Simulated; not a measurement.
A single-point calculation of Al2SbP as one 4-atom ordering on the zincblende lattice with the program, at the level PBE. The cell was relaxed with r2SCAN and then strained (isotropic -1.3 % on every length), with the atoms relaxed again with r2SCAN; k points keep the names of the unstrained zone.

```yaml
crystal:
  lattice:
    - [4.0603105116, 0.0, 0.0]
    - [0.0, 4.0603105116, 0.0]
    - [0.0, 0.0, 5.7567977176]
  atoms:
    - { symbol: P, position: [0.0, 0.0, 0.0] }
    - { symbol: Al, position: [0.0, 0.5, 0.7783216278] }
    - { symbol: Sb, position: [0.5, 0.5, 0.5] }
    - { symbol: Al, position: [0.5, 0.0, 0.2216783722] }
kpoints:
  mp_grid: { grid: [6, 6, 4] }
  band_path:
    path:
      - [0.0, 0.0, 0.0]
      - [0.0, 0.5, 0.0]
      - [0.5, 0.5, 0.0]
      - [0.0, 0.0, 0.5]
      - [0.0, 0.5, 0.5]
      - [0.5, 0.5, 0.5]
    npoints: 1
hamiltonian:
  xc: pbe
scf:
  occupations: { method: fermi_dirac, width: 0.02 }
  n_extra_bands: 5
output:
  forces: true
  stress: true
  eigenvalues: true
```

Some lines of the output have been replaced by numbered gaps.
```
Functional definition: PBE
Crystal: 4 atoms, lattice volume = 94.907 Å³
Basis set: ecut = 420 eV, 1875 PW (Γ)
Bands: 18, of which v1, the nominal top of the filled ones, is band 13 counted from 1 (12 counted from 0)
[1]
Free energy (F): -8316.406282 eV
[2]
--- Per-component energies (eV) ---
  E_band       = -189.812849
  E_kinetic    = 325.281395
  E_local      = -2128.844624
  E_nonlocal   = 419.172212
  E_hartree    = 961.830974
  E_xc         = -279.695180
  E_vxc        = -215.363785
  E_paw        = -6082.010085
  E_vpaw       = -513.722053
  E_ewald      = -1532.140972
--- Forces (eV/Å), atoms counted from 1 ---
[3]
--- Stress (GPa, compression-positive) ---
        4.185677       0.000000       0.000000
        0.000000       4.185677       0.000000
        0.000000       0.000000       4.170353
  P = ⅓ Tr σ = 4.1806 GPa (41.806 kbar)
--- Band table (eV; the first three rows and the last of 30) ---
[4]
```

The rows of the band table are 0: (0, 0, 0) = Γ, 1: (0, 0, 1/4), 2: (0, 0, -1/2) = Z, 29: (-1/2, -1/2, -1/2) = A.

**Question.** What stood in the gaps? They hold the forces, the Fermi energy and the band table, the symmetry found.

**Answer.**
```
[1]
Symmetry: 8 space group operations
Space group: P-4m2 (ITA 115)
[2]
Fermi energy:    6.710973 eV
[3]
  atom   1  P       0.00000      0.00000      0.00000
  atom   2  Al      0.00000      0.00000      0.06542
  atom   3  Sb      0.00000      0.00000      0.00000
  atom   4  Al      0.00000      0.00000    -0.06542
[4]
  k-point 0: bands = […, 0.6111, 3.6110, 3.6110, 6.0715, 6.4079, 6.4079, 7.0276, 7.8632, 9.1735, 9.9680, …]
  k-point 1: bands = […, 1.3997, 3.7502, 3.7502, 4.8173, 5.9495, 5.9495, 7.4932, 8.1789, 9.5845, 10.2350, …]
  k-point 2: bands = […, 2.8591, 3.1761, 3.9354, 3.9354, 5.5154, 5.5154, 8.0409, 8.1827, 9.8478, 10.1151, …]
  k-point 29: bands = […, 0.8342, 0.8342, 2.9425, 2.9425, 3.2017, 3.2270, 10.1915, 10.3189, 11.2473, 11.2473, …]
```
Only the leading digits can be foreseen; the rest is this run's record.

PBE gives an indirect gap of 0.59 eV, from Γ to M; the least direct gap is 0.62 eV at Γ. Edges are sought over the mesh and the listed points. With the atoms held, the mean pressure is +4.18 GPa (compression positive). The largest force is 0.07 eV/Å.

The calculation is spin-unpolarised, and the structure need not be a phase that has been made.

Spin-orbit coupling is left out, which matters wherever the heavy atoms make up the band edges.

The PBE single point behind this (4 atoms in its input) took 2.1 s of wall time on 4 threads (processor not recorded). The program was a development build.
